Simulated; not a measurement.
LiAlO2 (ordering on rocksalt): zone-centre phonons and dielectric response

Perturbation theory with PBEsol in a PAW code on the PBEsol cell, ground state and force constants on an 8×8×8 mesh. Spin-unpolarised throughout. Whether this structure exists isn't addressed.

Space group R-3m (No. 166), trigonal; a = 2.802 Å, c = 14.190 Å in the conventional setting, 8.04 Å³ an atom. Around Li lie 6 O at 2.10 Å; around Al lie 6 O at 1.91 Å; around O lie 3 Al at 1.91 Å and 3 Li at 2.10 Å.

```cif
data_structure
_symmetry_space_group_name_H-M 'R-3m:H'
_symmetry_Int_Tables_number 166
_cell_length_a 2.8024
_cell_length_b 2.8024
_cell_length_c 14.1904
_cell_angle_alpha 90.000
_cell_angle_beta 90.000
_cell_angle_gamma 120.000
_cell_volume 96.51
loop_
_atom_site_label
_atom_site_type_symbol
_atom_site_symmetry_multiplicity
_atom_site_Wyckoff_symbol
_atom_site_fract_x
_atom_site_fract_y
_atom_site_fract_z
_atom_site_occupancy
Li1 Li 3 a 0.00000 0.00000 0.00000 1
Al1 Al 3 b 0.66667 0.33333 0.83333 1
O1 O 6 c 0.33333 0.66667 0.90546 1
```

Optical modes without the longitudinal term:

| ω (cm⁻¹) | degeneracy | IR intensity, summed over the level ((D/Å)²/amu) |
| --- | --- | --- |
| 251 | 2 | 5.86 |
| 396 | 1 | 15.88 |
| 412 | 2 | 0.00 |
| 463 | 2 | 39.85 |
| 628 | 1 | 0.00 |
| 716 | 1 | 2.61 |

All optical modes at Γ are real, from 251 to 716 cm⁻¹ without the longitudinal term; this says nothing of other wave vectors. With the long-range field the highest mode reaches 828 cm⁻¹. Of the real levels 4 are infrared active, the strongest at 463 cm⁻¹.

The electronic dielectric tensor ε∞ is 3.18 along x and y, 2.99 along z. With the ions relaxed, ε⁰ is 12.4 along x and y, 10.0 along z. Born charges, averaged over directions: Li +1.12, Al +2.72, O -1.92 e.

For comparison, on the r2SCAN cell the mean ε∞ is 2.91 with r2SCAN (ground state on 8×8×8; least gap 7.47 eV), 3.08 with PBE (ground state on 8×8×8; least gap 6.55 eV).

Run times: 8 timed runs behind this needed 4.2 s to 1.9 min of wall time each (median 38 s), on 2 threads of Arm Neoverse N1. For example: PBE band structure (4 atoms), 4.2 s; r2SCAN single point (4 atoms), 9.4 s; PBEsol relaxation (4 atoms), 21 s; r2SCAN relaxation (4 atoms), 36 s; PBE relaxation (4 atoms), 39 s; PBEsol phonon run, 1.7 min. Launch command: `dft run input.yaml --threads 2 --pin off --max-ram 2211MiB --backend cpu --events-out ev --progress --plain --runs-dir out`. This isn't a like-for-like benchmark. The hosts were shared, so the times are rough. The program was a development build.
